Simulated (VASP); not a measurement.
# CsCl in VASP: one cell, several levels of theory, part 2 of 2

The system is CsCl, a lower-symmetry cell derived from the rocksalt prototype, a generated structure that needn't be the ground state.

VASP 6.6.1, plane waves, PAW. Earlier steps stand in the parts before.

## (3) r2SCAN at this geometry

Input file INCAR:

```
ENCUT = 520.000000
SIGMA = 0.010000
EDIFF = 1.00e-07
ALGO = Normal
METAGGA = R2SCAN
PREC = Accurate
IBRION = -1
ISIF = 2
ISMEAR = 0
NBANDS = 15
NELM = 120
NSW = 0
LASPH = .TRUE.
LCHARG = .FALSE.
LWAVE = .FALSE.
LREAL = .FALSE.
```

Input file KPOINTS:

```
KPOINTS created by Atomic Simulation Environment
0
Gamma
6 6 6
0 0 0
```

Input file KPOINTS_OPT:

```
special points
6
Reciprocal
0.0000000000 0.0000000000 0.0000000000 1
0.5000000000 0.0000000000 0.5000000000 1
0.6250000000 0.2500000000 0.6250000000 1
0.3750000000 0.3750000000 0.7500000000 1
0.5000000000 0.5000000000 0.5000000000 1
0.5000000000 0.2500000000 0.7500000000 1
```

Input file POSCAR:

```
Cs Cl
 1.0000000000000000
     0.0000000000000000    3.4553590948999999    3.5157281155000000
     3.4553590948999999    0.0000000000000000    3.5157281155000000
     3.4553590948999999    3.4553590948999999    0.0000000000000000
 Cs  Cl
   1   1
Cartesian
  0.0000000000000000  0.0000000000000000  0.0000000000000000
  3.4553590948999995  3.4553590948999995  3.5157281154999995
```

Launch:

```sh
> mpirun -np 1 vasp_std
```

Standard output, without the iteration lines:

```text
POSCAR found type information on POSCAR CsCl
 POSCAR found :  2 types and       2 ions
 -----------------------------------------------------------------------------
|                                                                             |
|                                                                             |
|     You enforced a specific xc type in the INCAR file but a different       |
|     I HOPE YOU KNOW WHAT YOU ARE DOING!                                     |
|                                                                             |
 -----------------------------------------------------------------------------

 LDA part: xc-table for (None), standard interpolation
 POSCAR, INCAR and KPOINTS ok, starting setup
 FFT: planning ... GRIDC
 FFT: planning ... GRID_SOFT
 FFT: planning ... GRID
 WAVECAR not read
 entering main loop
 Start KPOINTS_OPT (optional k-point list driver)
k-point batch [1-6\6]
```

OSZICAR:

```text
N       E                     dE             d eps       ncg     rms          rms(c)
DAV:   1     0.636907978293E+02    0.63691E+02   -0.67450E+03   900   0.920E+02
DAV:   2    -0.312852223527E+02   -0.94976E+02   -0.85988E+02  1347   0.164E+02
DAV:   3    -0.395978051692E+02   -0.83126E+01   -0.82671E+01  1180   0.522E+01
DAV:   4    -0.396840106260E+02   -0.86205E-01   -0.86192E-01  1082   0.642E+00
DAV:   5    -0.396850784847E+02   -0.10679E-02   -0.10678E-02  1215   0.737E-01    0.248E+00
DAV:   6    -0.355533006166E+02    0.41318E+01   -0.80339E-01  1054   0.666E+00    0.231E+00
DAV:   7    -0.354948833834E+02    0.58417E-01   -0.39044E-01  1173   0.328E+00    0.155E+00
DAV:   8    -0.355118655858E+02   -0.16982E-01   -0.54203E-02  1103   0.147E+00    0.392E-01
DAV:   9    -0.355123052758E+02   -0.43969E-03   -0.16207E-02  1068   0.821E-01    0.216E-01
DAV:  10    -0.355137909475E+02   -0.14857E-02   -0.47951E-03  1019   0.367E-01    0.112E-01
DAV:  11    -0.355136762902E+02    0.11466E-03   -0.10054E-03  1075   0.199E-01    0.196E-02
DAV:  12    -0.355136825591E+02   -0.62690E-05   -0.48458E-05  1019   0.501E-02    0.742E-03
DAV:  13    -0.355136824953E+02    0.63861E-07   -0.52330E-06  1061   0.161E-02    0.235E-03
DAV:  14    -0.355136822483E+02    0.24701E-06   -0.27203E-07  1101   0.423E-03    0.139E-03
DAV:  15    -0.355136821916E+02    0.56664E-07   -0.78449E-08   800   0.167E-03
   1 F= -.35513682E+02 E0= -.35513682E+02  d E =-.782367E-12
       N       E                     dE             ncg
DAV:   1     0.870271622649E+03   -0.23966E+04      180
DAV:   2     0.304132932765E+03   -0.56614E+03      252
DAV:   3     0.261009252386E+03   -0.43124E+02      236
DAV:   4     0.260608346882E+03   -0.40091E+00      208
DAV:   5     0.260603573666E+03   -0.47732E-02      243
DAV:   6     0.260603482253E+03   -0.91414E-04      208
DAV:   7     0.260603480230E+03   -0.20232E-05      243
DAV:   8     0.260603480188E+03   -0.41402E-07      139
```

Parts of OUTCAR:

```text
k-points           NKPTS =     30   k-points in BZ     NKDIM =     30   number of bands    NBANDS=     15

   NELECT =      16.0000    total number of electrons

   dimension x,y,z NGX =    40 NGY =   40 NGZ =   36
   dimension x,y,z NGXF=    80 NGYF=   80 NGZF=   72

  energy-cutoff  :      520.00
  volume of cell :       83.95
      direct lattice vectors                 reciprocal lattice vectors
     0.000000000  3.455359095  3.515728115    -0.144702761  0.144702761  0.142218051
     3.455359095  0.000000000  3.515728115     0.144702761 -0.144702761  0.142218051
     3.455359095  3.455359095  0.000000000     0.144702761  0.144702761 -0.142218051

 k-points in reciprocal lattice and weights: KPOINTS created by Atomic Simulation Env
   0.00000000  0.00000000  0.00000000       0.005
   0.16666667  0.00000000  0.00000000       0.037
   0.33333333  0.00000000  0.00000000       0.037
   0.50000000  0.00000000  0.00000000       0.019
   0.16666667  0.16666667  0.00000000       0.009
   0.33333333  0.16666667  0.00000000       0.037
   0.50000000  0.16666667  0.00000000       0.037
  -0.33333333  0.16666667  0.00000000       0.037
[... 22 more k-points ...]

 E-fermi :  -1.7839

 k-point     1 :       0.0000    0.0000    0.0000
  band No.  band energies     occupation
      1     -21.2323      2.00000
      2     -14.3057      2.00000
      3      -7.5743      2.00000
      4      -7.5743      2.00000
      5      -7.5689      2.00000
      6      -1.9028      2.00000
      7      -1.8655      2.00000
      8      -1.8655      2.00000
      9       3.6866      0.00000
     10       5.6719      0.00000
     11       5.7692      0.00000
     12       5.7692      0.00000
     13       6.7963      0.00000
     14       6.8982      0.00000
     15       9.2737      0.00000

 k-point     2 :       0.1667    0.0000    0.0000
  band No.  band energies     occupation
      1     -21.2219      2.00000
      2     -14.3239      2.00000
      3      -7.6000      2.00000
      4      -7.5753      2.00000
      5      -7.5742      2.00000
      6      -2.0633      2.00000
      7      -1.9810      2.00000
      8      -1.9664      2.00000
      9       4.2646      0.00000
     10       5.5757      0.00000
     11       6.0314      0.00000
     12       6.0865      0.00000
     13       7.2047      0.00000
     14       7.3182      0.00000
     15      10.2812      0.00000

 k-point     3 :       0.3333    0.0000    0.0000
  band No.  band energies     occupation
      1     -21.2011      2.00000
      2     -14.3603      2.00000
      3      -7.6556      2.00000
      4      -7.5836      2.00000
      5      -7.5737      2.00000
      6      -2.3761      2.00000
      7      -2.1566      2.00000
      8      -2.1557      2.00000
      9       5.3580      0.00000
     10       5.7943      0.00000
     11       6.8896      0.00000
     12       6.9301      0.00000
     13       8.2560      0.00000
     14       8.3894      0.00000
     15      10.9450      0.00000

 k-point     4 :       0.5000    0.0000    0.0000
  band No.  band energies     occupation
      1     -21.1906      2.00000
      2     -14.3786      2.00000
      3      -7.6834      2.00000
      4      -7.5875      2.00000
      5      -7.5733      2.00000
      6      -2.5141      2.00000
      7      -2.2468      2.00000
      8      -2.2377      2.00000
      9       5.6170      0.00000
     10       6.4631      0.00000
     11       7.5497      0.00000
     12       7.5933      0.00000
     13       9.5574      0.00000
     14       9.6693      0.00000
     15       9.7819      0.00000

 k-point     5 :       0.1667    0.1667    0.0000
  band No.  band energies     occupation
      1     -21.2194      2.00000
      2     -14.3218      2.00000
      3      -7.6173      2.00000
      4      -7.6173      2.00000
      5      -7.5797      2.00000
      6      -2.2098      2.00000
      7      -1.8700      2.00000
      8      -1.8700      2.00000
      9       4.3594      0.00000
     10       5.0835      0.00000
     11       6.4189      0.00000
     12       6.4189      0.00000
     13       7.1055      0.00000
     14       7.5278      0.00000
     15      10.4964      0.00000

 k-point     6 :       0.3333    0.1667    0.0000
  band No.  band energies     occupation
      1     -21.2029      2.00000
      2     -14.3415      2.00000
      3      -7.6786      2.00000
      4      -7.6390      2.00000
      5      -7.6332      2.00000
      6      -2.3075      2.00000
      7      -2.0033      2.00000
      8      -1.9647      2.00000
      9       4.9613      0.00000
     10       5.2728      0.00000
     11       7.0674      0.00000
     12       7.2262      0.00000
     13       7.7410      0.00000
     14       8.2386      0.00000
     15      11.1111      0.00000

 k-point     7 :       0.5000    0.1667    0.0000
  band No.  band energies     occupation
      1     -21.1888      2.00000
      2     -14.3633      2.00000
      3      -7.7483      2.00000
      4      -7.6558      2.00000
      5      -7.6182      2.00000
      6      -2.3448      2.00000
      7      -2.1439      2.00000
      8      -2.1438      2.00000
      9       5.4204      0.00000
     10       6.1125      0.00000
     11       7.5214      0.00000
     12       7.8297      0.00000
     13       8.9785      0.00000
     14       9.1000      0.00000
     15       9.6398      0.00000

 k-point     8 :      -0.3333    0.1667    0.0000
  band No.  band energies     occupation
      1     -21.1913      2.00000
      2     -14.3654      2.00000
      3      -7.7425      2.00000
      4      -7.6386      2.00000
      5      -7.5748      2.00000
      6      -2.4237      2.00000
      7      -2.2327      2.00000
      8      -2.0182      2.00000
      9       5.5566      0.00000
     10       5.8933      0.00000
     11       7.2084      0.00000
     12       7.3107      0.00000
     13       8.9021      0.00000
     14       9.1594      0.00000
     15       9.9556      0.00000

 k-point     9 :      -0.1667    0.1667    0.0000
  band No.  band energies     occupation
      1     -21.2079      2.00000
      2     -14.3457      2.00000
      3      -7.6635      2.00000
      4      -7.6037      2.00000
      5      -7.5526      2.00000
      6      -2.3011      2.00000
      7      -2.1492      2.00000
      8      -1.9243      2.00000
      9       4.9302      0.00000
     10       5.3937      0.00000
     11       6.3792      0.00000
     12       6.8771      0.00000
     13       7.6544      0.00000
     14       8.1890      0.00000
     15      11.3856      0.00000

 k-point    10 :       0.3333    0.3333    0.0000
  band No.  band energies     occupation
      1     -21.1950      2.00000
      2     -14.3278      2.00000
      3      -7.8152      2.00000
      4      -7.7030      2.00000
      5      -7.7030      2.00000
      6      -2.1661      2.00000
      7      -1.8546      2.00000
      8      -1.8546      2.00000
      9       4.3339      0.00000
     10       5.5360      0.00000
     11       7.6014      0.00000
     12       8.0509      0.00000
     13       8.0509      0.00000
     14       8.1714      0.00000
     15      10.5476      0.00000

 k-point    11 :       0.5000    0.3333    0.0000
  band No.  band energies     occupation
      1     -21.1852      2.00000
      2     -14.3327      2.00000
      3      -7.9292      2.00000
      4      -7.7220      2.00000
      5      -7.7043      2.00000
      6      -2.0146      2.00000
      7      -1.9563      2.00000
      8      -1.9387      2.00000
      9       4.4713      0.00000
     10       6.3628      0.00000
     11       7.3711      0.00000
     12       8.1212      0.00000
     13       8.7312      0.00000
     14       9.0304      0.00000
     15       9.4449      0.00000

 k-point    12 :      -0.3333    0.3333    0.0000
  band No.  band energies     occupation
      1     -21.1833      2.00000
      2     -14.3515      2.00000
      3      -7.8914      2.00000
      4      -7.6950      2.00000
      5      -7.6415      2.00000
      6      -2.2575      2.00000
      7      -2.1245      2.00000
      8      -1.9127      2.00000
      9       5.2812      0.00000
     10       6.1699      0.00000
     11       7.1998      0.00000
     12       7.9983      0.00000
     13       8.6096      0.00000
     14       9.0247      0.00000
     15      10.8313      0.00000

[... the tables of k-points 13 to 30 left out ...]

  Total        0.3051415      0.3051415      0.0069776      0.0000000      0.0000000     -0.0000000
  in kB        5.8234488      5.8234488      0.1331631      0.0000000      0.0000000     -0.0000000
  external PRESSURE =       3.9266869 kB  Pullay stress =       0.0000000 kB

 POSITION                                       TOTAL-FORCE (eV/Angst)
 -----------------------------------------------------------------------------------
      0.00000      0.00000      0.00000        -0.000000      0.000000      0.000000
      3.45536      3.45536      3.51573         0.000000      0.000000      0.000000
 -----------------------------------------------------------------------------------
    total drift:                                0.000000     -0.000000      0.000000

  FREE ENERGIE OF THE ION-ELECTRON SYSTEM (eV)
  ---------------------------------------------------
  free  energy   TOTEN  =       -35.5136821916 eV

  energy  without entropy=      -35.5136821916  energy(sigma->0) =      -35.51368219
```

Hardware: 1 MPI rank of Intel Xeon Platinum 8488C, shared host.

The levels at the points of KPOINTS_OPT are read from vasprun.xml.

Near the gap, in eV above the top of the last filled band v; c is the band after it:

```csv
point,v−1,v,c,c+1
Γ,-0.04,-0.04,5.51,7.50
X,0.00,0.00,5.86,8.17
U,-0.20,-0.02,6.59,8.42
K,-0.20,-0.07,6.63,8.43
L,-0.42,-0.41,7.44,8.29
W,-0.07,-0.03,7.32,7.35
```

Gap with r2SCAN: 5.51 eV, valence top at X, conduction bottom at Γ. Least direct gap: 5.55 eV. The pressure is 0.39 GPa; the forces vanish within 0.01 eV/Å.

## (4) Summary

What follows sums up all 2 parts.

| level | gap (eV) | pressure (GPa) | unnamed code: gap (eV) | unnamed code: pressure (GPa) |
| --- | --- | --- | --- | --- |
| PBE | 4.96 | 0.79 | 4.97 | 0.77 |
| r2SCAN | 5.51 | 0.39 | 5.52 | 0.38 |

In words: The gap spans 4.96 eV (PBE) to 5.51 eV (r2SCAN). Spin-orbit coupling is left out, though the cell holds Cs (Z = 55). The two programs agree on the gap within 0.02 eV, far less than the spread between functionals. The two codes have different PAW datasets and cutoffs.

Wall time of the runs with 2 atoms in the input: PBE single point, 56 s; r2SCAN single point, 2.2 min. They ran on one MPI rank of Intel Xeon Platinum 8488C. The times give a sense of scale, and aren't a controlled comparison. The machines were shared with other jobs.
